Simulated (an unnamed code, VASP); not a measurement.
## AlGaN2 in VASP and in the unnamed code

Contents of POSCAR:

```
AlGaN2
1.0
    1.5834011324      0.9141770700      5.1713629619
   -1.5834011324      0.9141770700      5.1713629619
    0.0000000000     -1.8283541401      5.1713629619
Al Ga N
1 1 2
Direct
    1.0002264232      0.0002264232      0.0002264232
    0.4998317820      0.4998317820      0.4998317820
    0.3723568121      0.3723568121      0.3723568121
    0.8775849826      0.8775849826      0.8775849826
```

The input INCAR.step1:

```
ALGO = Normal ; EDIFF = 1E-4
ENCUT = 520 ; GGA = PE
ISMEAR = 0 ; LASPH = T
LCHARG = F ; LREAL = F
LWAVE = T ; NBANDS = 21
NELM = 100 ; PREC = Accurate
SIGMA = 0.01
```

INCAR.step2

```
ALGO = Normal ; EDIFF = 1E-6
ENCUT = 520 ; ISIF = 2
ISMEAR = 0 ; ISTART = 1
LASPH = T ; LCHARG = T
LELF = T ; LMIXTAU = T
LREAL = F ; LVHAR = T
LWAVE = F ; METAGGA = R2SCAN
NBANDS = 21 ; NELM = 100
PREC = Accurate ; SIGMA = 0.01
```

File KPOINTS:

```
k-points
0
Gamma
  10 10 10
```

Input for the unnamed code:

```yaml
crystal:
  lattice:
    - [1.5834011324, 0.91417707, 5.1713629619]
    - [-1.5834011324, 0.91417707, 5.1713629619]
    - [0.0, -1.8283541401, 5.1713629619]
  atoms:
    - { symbol: Al, position: [1.0002264232, 0.0002264232, 0.0002264232] }
    - { symbol: Ga, position: [0.499831782, 0.499831782, 0.499831782] }
    - { symbol: "N", position: [0.3723568121, 0.3723568121, 0.3723568121] }
    - { symbol: "N", position: [0.8775849826, 0.8775849826, 0.8775849826] }
kpoints:
  mp_grid: { grid: [10, 10, 10] }
  band_path:
    path:
      - [0.0, 0.0, 0.0]
      - [-0.5, -0.5, -0.5]
      - [-0.5, -0.1875000281, -0.8124999719]
      - [-0.1875000281, 0.1875000281, -0.5]
      - [0.0, 0.0, -0.5]
      - [0.0, 0.343750014, -0.343750014]
      - [-0.343750014, 0.0, -0.656249986]
      - [-0.5, 0.0, -0.5]
    npoints: 1
hamiltonian:
  xc: r2scan
scf:
  occupations: { method: fixed }
  n_extra_bands: 5
output:
  forces: true
  stress: true
  eigenvalues: true
```

Change from the starting cell: hydrostatic strain +1.0%.

Alike in both runs: task single point; functional r2SCAN; k mesh 10 × 10 × 10; no spin polarisation.

|  | VASP | unnamed code |
| --- | --- | --- |
| version | VASP 6.6.1 | unnamed code |
| potentials or method | VASP PAW PBE potentials, release 64 (Al, Ga_d, N) | plane waves, PAW |
| plane-wave cutoff (eV) | 520 | 500 |
| occupations | gaussian, width 0.01 eV | fixed |
| valence electrons in the cell | 26 | 26 |

The unnamed code gave:

| Item | Value |
| --- | --- |
| gap on the k mesh at the Fermi level (eV) | 2.99 |
| pressure (GPa) | -5.7 |
| rms of the force components (eV/Å) | 0.002 |

**Question.** Which values does VASP return?

**Answer.** gap on the k mesh at the Fermi level (eV): 3.00; pressure (GPa): -5.4; rms of the force components (eV/Å): 0.030.

Atom by atom the forces differ by 0.030 eV/Å (rms over components).

Caveats: the PAW data sets were made with another functional, which shifts forces and pressure a little (VASP). A k mesh can miss the band edges.
